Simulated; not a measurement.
# A decomposition energy, worked out: Zn3Cd2O5

The calculation used DFT PBE, scalar-relativistic, plane waves, PAW. Settings: cutoff 420 eV, Γ-centred meshes spaced at most about 0.3 Å⁻¹, and about 0.25 Å⁻¹ or finer for metals (2π included), Gaussian smearing. No spin polarisation.

The zero of energy is the elements' standard structures at the same level (O₂ as a molecule); no fitted shifts are applied.

All energies are static (0 K, no zero-point motion).

A trial structure of Zn3Cd2O5 (reached from: a relaxed cell, shaken at random and relaxed again; relaxed: space group Imm2 (No. 44), a = 3.383 Å, b = 17.353 Å, c = 4.745 Å) has a formation energy of -1.228 eV/atom. At its composition the lowest mixture among the elements and 7 reference phases computed alike (others may be missing) consists of these:

```csv
phase,source,ΔE_f (eV/atom)
CdO (Fm-3m),textbook type,-1.010
ZnO (P6_3mc),COD,-1.424
```

**Question.** Write the balanced decomposition and find its energy per atom, per formula unit and per mole of formula units.

**Answer.** Balancing Zn, Cd and O gives Zn3Cd2O5 → 2 CdO + 3 ZnO. The left side holds 10 atoms, and the products take 4/10 (CdO) and 6/10 (ZnO) of them. The mixture therefore lies at 4/10 × (-1.010) + 6/10 × (-1.424) = -1.258 eV/atom. The reaction energy is -1.258 − (-1.228) = -0.030 eV/atom. Times 10 atoms that is -0.300 eV per Zn3Cd2O5, and times 96.485 it is -29 kJ per mole of Zn3Cd2O5. Decomposition is downhill, so the trial structure is unstable against this mixture.
